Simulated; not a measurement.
input.yaml

```yaml
crystal:
  lattice:
    - [-1.4636513664, 1.4636513664, 1.4636513664]
    - [1.4636513664, -1.4636513664, 1.4636513664]
    - [1.4636513664, 1.4636513664, -1.4636513664]
  atoms:
    - { symbol: V, position: [0.0, 0.0, 0.0] }
hamiltonian:
  xc: lda
  pseudopotentials:
    kind: paw
    paw:
      V: "pseudopotentials/V.paw"
basis:
  ecutwfc: 300
  fft_grid_basis: typed
kpoints:
  mp_grid: { grid: [15, 15, 15], shift: [0, 0, 0] }
magnetization:
  spin_polarized: false
scf:
  occupations: { method: fermi_dirac, width: 0.1 }
  lower_state_search: "off"
output:
  stress: true
```

Output

```
Warning: basis.ecutwfc = 300 eV is below the records' recommended 420 eV, and the density's cutoff is lower with it unless basis.ecutrho_ratio is high enough to keep the records' density cutoff: compare with a run at a higher cutoff
Warning: the record states the generating functional pbe (its physics header spells it `PBE`), which answers neither for hamiltonian.xc's functional nor for the lda family's — results may be inconsistent (PPs are generated against a specific XC)
Engine: dft, aarch64-unknown-linux-gnu
Pseudopotentials: kind: paw
Pseudopotential: V, paw, valence charge 13, recommended cutoff 420 eV (normal) 
Functional definition: SPW92
  exchange = slater_x
  correlation = pw_c
Crystal: 1 atoms, lattice volume = 12.542 Å³
Basis set: ecut = 300 eV, 141 PW (Γ)
Bands: 11, of which v1, the nominal top of the filled ones, is band 7 counted from 1 (6 counted from 0)
Symmetry: 48 space group operations
Space group: Im-3m (ITA 229), of the structure as read, at distance tolerance 2.3e-5 Å
k-points: 120 of 3375
Non-local potential: V, projectors of the file, l = 0: 3, l = 1: 2, l = 2: 3, l = 3: 1
PAW form: soft (Blöchl's): semilocal exchange-correlation on the pseudo side does not see the compensation charge
PAW frozen core: V, regenerated for the run's functional, and the local potential with it (the file was generated under x = pbe(κ = 0.804, μ = 0.2195149727645171), c = pbe(β = 0.06672455060314922))
PAW one-centre angular grid: V, 590 points (default); XC on 64 Gauss nodes
Initial density: superposition of atomic densities (neutral atoms: chi_scale 0, normalization atom), corrected by the library's trained network
Initial wavefunctions: pseudopotential atomic-orbital guess
Functional: x = slater, c = lda
SCF iter   1: F=—  HF=-2860.293128 eV  |F-HF|=—  |Δ(HF+E_count)|=         —  Δρ=1.30e-2  dr2=5.43e-3  ethr=1.77e-3  ⟨swp⟩=4.0  Hψ=6607  notcnv=0
SCF iter   2: F=—  HF=-2860.287044 eV  |F-HF|=—  |Δ(HF+E_count)|=   6.08e-3  Δρ=6.72e-3  dr2=4.14e-3  ethr=4.18e-5  ⟨swp⟩=2.0  Hψ=3586  notcnv=0
SCF iter   3: F=—  HF=-2860.286024 eV  |F-HF|=—  |Δ(HF+E_count)|=   1.02e-3  Δρ=2.29e-3  dr2=1.64e-4  ethr=3.19e-5  ⟨swp⟩=2.0  Hψ=1497  notcnv=0
SCF iter   4: F=—  HF=-2860.285799 eV  |F-HF|=—  |Δ(HF+E_count)|=   2.25e-4  Δρ=2.05e-4  dr2=1.67e-6  ethr=1.26e-6  ⟨swp⟩=2.0  Hψ=2118  notcnv=0
SCF iter   5: F=—  HF=-2860.285797 eV  |F-HF|=—  |Δ(HF+E_count)|=   1.58e-6  Δρ=9.90e-6  dr2=5.11e-9  ethr=1.28e-8  ⟨swp⟩=2.0  Hψ=2085  notcnv=0
SCF iter   6: F=-2860.285797 eV  HF=-2860.285797 eV  |F-HF|=3.23e-11  |Δ(HF+E_count)|=   1.29e-9  Δρ=8.65e-7  dr2=4.77e-11  ethr=3.93e-11  ⟨swp⟩=1.8  Hψ=3314  notcnv=0
SCF 1 converged in 6 iterations: F = -2860.285797 eV  dr2 = 4.77e-11
SCF converged after 6 iterations
Free energy (F): -2860.285797 eV
Harris-Foulkes:  -2860.285797 eV  (|F-HF|=3.23e-11)
Internal energy: -2860.234913 eV  (E = F + TS)
E sigma→0 (E₀):  -2860.260355 eV
Entropy (-TS):   -0.050884 eV (-50.884 meV/atom)
Fermi energy:    17.601974 eV
--- Per-component energies (eV) ---
  E_band       = -127.942682
  E_kinetic    = 339.075847
  E_local      = -849.390639  (includes V_loc(G=0)·N_el)
  E_nonlocal   = -38.921201
  E_hartree    = 394.988829
  E_xc         = -130.097959
  E_vxc        = -165.889597  (∫ρ·V_xc dr)
  E_paw        = -1063.543810  (= ΣΔE_a)
  E_vpaw       = -202.795319  (= ΣTr[D̂ρ^β])
  E_aug_tail   = 0.000831  (compensation charges beyond the density's cutoff)
  E_ewald      = -1512.692962
  E_core_change = 0.346150  (= ΣΔE_core)
  E_smearing   = -0.050884  (= −TS)
  E_closure    = 0.000000  (closes the sum)
  Σ components = -2860.285797   (vs F -2860.285797, Δ=0.00e0)
--- Stress (GPa, compression-positive) ---
       -0.202179      -0.000000      -0.000000
        0.000000      -0.202179       0.000000
        0.000000       0.000000      -0.202179
  P = ⅓ Tr σ = -0.2022 GPa (-2.022 kbar)
```

Command:

```sh
dft run input.yaml --threads 2 --pin off --max-ram 5120MiB --backend cpu --events-out ev --progress --plain --runs-dir out
```

On 2 threads of Arm Neoverse V2 (shared host) this took about 0.45 s of wall time and 0.74 s of CPU time, with 0.25 GiB at the peak.
